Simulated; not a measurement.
# TaBeSe: from a trial structure to a relaxed crystal

All numbers below come from DFT PBE, scalar-relativistic, plane waves, PAW. Cutoff 420 eV, Γ-centred k mesh, Gaussian smearing, no spin polarisation in the final step.

A relaxed cell is given with its space group left out.

```yaml
crystal:
  lattice:
    - [4.11620, 0.00000, 0.00000]
    - [0.00000, 4.11620, 0.00000]
    - [0.00000, 0.00000, 5.72332]
  atoms:
    - { symbol: Ta, position: [0.00000, 0.00000, 0.50000] }
    - { symbol: Ta, position: [0.50000, 0.50000, 0.50000] }
    - { symbol: Be, position: [0.50000, 0.00000, 0.79150] }
    - { symbol: Be, position: [0.00000, 0.50000, 0.20850] }
    - { symbol: Se, position: [0.50000, 0.00000, 0.18181] }
    - { symbol: Se, position: [0.00000, 0.50000, 0.81819] }
```

Formation energies are uncorrected and refer to the elements' standard structures at the same level.

(1) What space group does it have?

(2) What is its formation energy per atom?

(3) Is it a metal?

## Answers

(1) P4/nmm (No. 129). Conventional cell: a = 4.116 Å, c = 5.723 Å. Ta has 4 Be at 2.65 Å, 4 Se at 2.75 Å and 4 Ta at 2.91 Å; Be is coordinated by 1 Se at 2.23 Å, 4 Ta at 2.65 Å and 4 Se at 2.91 Å (next Se at 3.49 Å); Se has 1 Be at 2.23 Å.

(2) 0.09 eV/atom.

(3) Yes, bands cross the Fermi level on the 10×10×8 mesh.

The final run used a 10×10×8 mesh on its 6-atom cell and 0.10 eV smearing. The k mesh leaves about 4 meV/atom of noise in metals. Spin–orbit coupling is left out. The cell came from a trial start, so TaBeSe may not exist in this structure.

Cost: 4 runs of about 3.6 core-minutes in all, on Arm Neoverse V2 (shared hosts).